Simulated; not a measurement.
Level of theory: DFT PBE, scalar-relativistic, plane waves, PAW. Settings: cutoff 420 eV, Γ-centred meshes spaced at most about 0.3 Å⁻¹, and about 0.25 Å⁻¹ or finer for metals (2π included), Gaussian smearing. No spin polarisation.

Energies over the elements count from the elements' standard structures at the same level, with no fitted energy shifts.

Temperature and zero-point effects are left out. The comparison covers the computed candidates alone. These runs have no spin–orbit coupling, which can matter for Au.

A search for Ca4Au gave 5 distinct relaxed structures. Coordination counts all near atoms (those within 1.25 times the shortest distance at each site; a plus sign parts nearer from farther groups). Cells relaxed within their symmetry can be saddle points.

**Question.** Which structure of Ca4Au came out lowest?

**Answer.** The one with space group Pm-3m (No. 221), reached from: random cell. It has a = 5.804 Å, 39.1 Å³/atom, no gap on the mesh. Ca on a site of symmetry 4/mmm is surrounded by 2 Au at 2.90 Å and 12 Ca at 4.10 Å; Ca on a site of symmetry m-3m is surrounded by 12 Ca at 4.10 Å; around Au lie 6 Ca at 2.90 Å. Its energy over the elements is −0.32 eV/atom. Whether it is stable depends on the other phases of the system, which aren't compared here. An observed structure of this formula, if there is one, may be missing.

```
Ca Au
1.0
     5.80381    0.00000    0.00000
     0.00000    5.80381    0.00000
     0.00000    0.00000    5.80381
Ca Au
4 1
Direct
  0.00000 0.50000 0.50000
  0.50000 0.00000 0.50000
  0.50000 0.50000 0.00000
  0.00000 0.00000 0.00000
  0.50000 0.50000 0.50000
```

**Question.** How much higher is the P6/mmm structure with 36.5 Å³/atom and coordination Ca 4+4, Au 12 (reached from: random cell)?

**Answer.** 0.63 eV/atom. It has no gap on its mesh.

**Question.** How much higher is the P-43m structure with 41.7 Å³/atom and coordination Ca 1, Au 4 (reached from: random cell)?

**Answer.** 228 meV/atom. It has no gap on its mesh.

Some structure types and database cells were kept out of the candidates from the start, so a known form may be missing.
